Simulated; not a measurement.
Computed with DFT PBE, scalar-relativistic, plane waves, PAW, and for the lanthanide a 4f-in-core norm-conserving potential. Settings: cutoff 690 eV, Γ-centred meshes spaced at most about 0.3 Å⁻¹, and about 0.25 Å⁻¹ or finer for metals (2π included), Gaussian smearing. No spin polarisation.

All energies are static (0 K, no zero-point motion).

Question: Which of these relaxed structures of Tb3InOs is the lowest in energy?
A.

```
Tb In Os
1.0
     5.36145    0.00000    0.00000
     0.00000    5.36145    0.00000
     0.00000    0.00000    5.36145
Tb In Os
3 1 1
Cartesian
  0.0000 0.0000 2.6807
  2.6807 0.0000 0.0000
  0.0000 2.6807 0.0000
  2.6807 2.6807 2.6807
  0.0000 0.0000 0.0000
```

B.

```
Tb In Os
1.0
     6.23072    0.00000    0.00000
    -3.11536    5.39596    0.00000
     0.00000    0.00000   10.31835
Tb In Os
6 2 2
Direct
  0.43916 0.00000 0.25000
  0.00000 0.43916 0.25000
  0.56084 0.56084 0.25000
  0.56084 0.00000 0.75000
  0.00000 0.56084 0.75000
  0.43916 0.43916 0.75000
  0.00000 0.00000 0.00000
  0.00000 0.00000 0.50000
  0.00000 0.00000 0.25000
  0.00000 0.00000 0.75000
```

Answer: A. The other, B, lies 0.56 eV/atom higher. Forms: A antiperovskite type, Pm-3m; B P6_3/mcm. Counting all near atoms (those within 1.25 times the shortest distance at each site; a plus sign parts nearer from farther groups): A has Tb 2, In 12+8, Os 6; B has Tb 1+4, In 2, Os 5. Both come from invented guesses.

These runs have no spin–orbit coupling, which can matter for Os. Cells relaxed within their symmetry can be saddle points. Some structure types and database cells were kept out of the candidates from the start, so a known form may be missing.

The lanthanide is trivalent by construction, without f bands, f moments or other valences.
